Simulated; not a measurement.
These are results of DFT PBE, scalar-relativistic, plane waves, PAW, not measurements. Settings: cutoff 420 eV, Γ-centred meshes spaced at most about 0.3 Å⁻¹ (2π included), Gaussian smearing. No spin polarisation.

Each guess is relaxed in cell and atoms at zero pressure, on a coarse mesh first where it starts far from rest and then on a converged one. The steps can't lower the symmetry of the start, but it can rise. Energies are static (0 K, no zero-point motion).

Two unrelaxed guesses for HfSn3O8:

A.

```
CELL_PARAMETERS angstrom
3.96536 0.00000 0.00000
0.00000 3.96536 0.00000
0.00000 0.00000 11.21574
ATOMIC_POSITIONS crystal
Hf 0.50000 0.50000 0.00000
Sn 0.00000 0.00000 0.75000
Sn 0.00000 0.00000 0.25000
Sn 0.50000 0.50000 0.50000
O 0.50000 0.00000 0.87500
O 0.00000 0.50000 0.12500
O 0.50000 0.00000 0.37500
O 0.00000 0.50000 0.62500
O 0.50000 0.00000 0.12500
O 0.00000 0.50000 0.37500
O 0.50000 0.00000 0.62500
O 0.00000 0.50000 0.87500
```

B.

```
CELL_PARAMETERS angstrom
5.60787 0.00000 0.00000
0.00000 5.60787 0.00000
0.00000 0.00000 5.60787
ATOMIC_POSITIONS crystal
Hf 0.00000 0.00000 0.00000
Sn 0.50000 0.00000 0.50000
Sn 0.50000 0.50000 0.00000
Sn 0.00000 0.50000 0.50000
O 0.75000 0.25000 0.75000
O 0.25000 0.25000 0.25000
O 0.75000 0.75000 0.25000
O 0.25000 0.75000 0.75000
O 0.25000 0.75000 0.25000
O 0.75000 0.75000 0.75000
O 0.25000 0.25000 0.75000
O 0.75000 0.25000 0.25000
```

Question: Where do they end, and which end is lower?

Answer: A ends lower, by 9 meV/atom. A: P4/mmm at 14.7 Å³/atom → P4/mmm at 11.3 Å³/atom; B: Pm-3m at 14.7 Å³/atom → Pm-3m at 11.3 Å³/atom. Counting O atoms around Hf and Sn (those within 1.25 times the shortest such distance or 1.15 times the sum of covalent radii, 1.27 where that leaves under three), the end of A and the end of B both have Hf 8, Sn 8. End of A. Conventional cell: a = 3.630 Å, c = 10.265 Å. Around Hf lie 8 O at 2.22 Å; Sn on a site of symmetry 4/mmm is surrounded by 8 O at 2.23 Å; O on its first site has 4 Sn at 2.22–2.23 Å and 6 O at 2.57–2.58 Å; 2 more sites not described. End of B. Conventional cell: a = 5.135 Å. Hf has 8 O at 2.22 Å; around Sn lie 8 O at 2.23 Å; around O lie 1 Hf at 2.22 Å, 3 Sn at 2.23 Å and 6 O at 2.56–2.58 Å.

Ends held by symmetry can be saddle points. Neither end is the lowest form computed: that has Hf and Sn ordered on anatase sites, space group Cm (No. 8) and lies 177 meV/atom below the better end. These runs have no spin–orbit coupling, which can matter for Hf. Some structure types and database cells were kept out of the candidates from the start, so a known form may be missing.
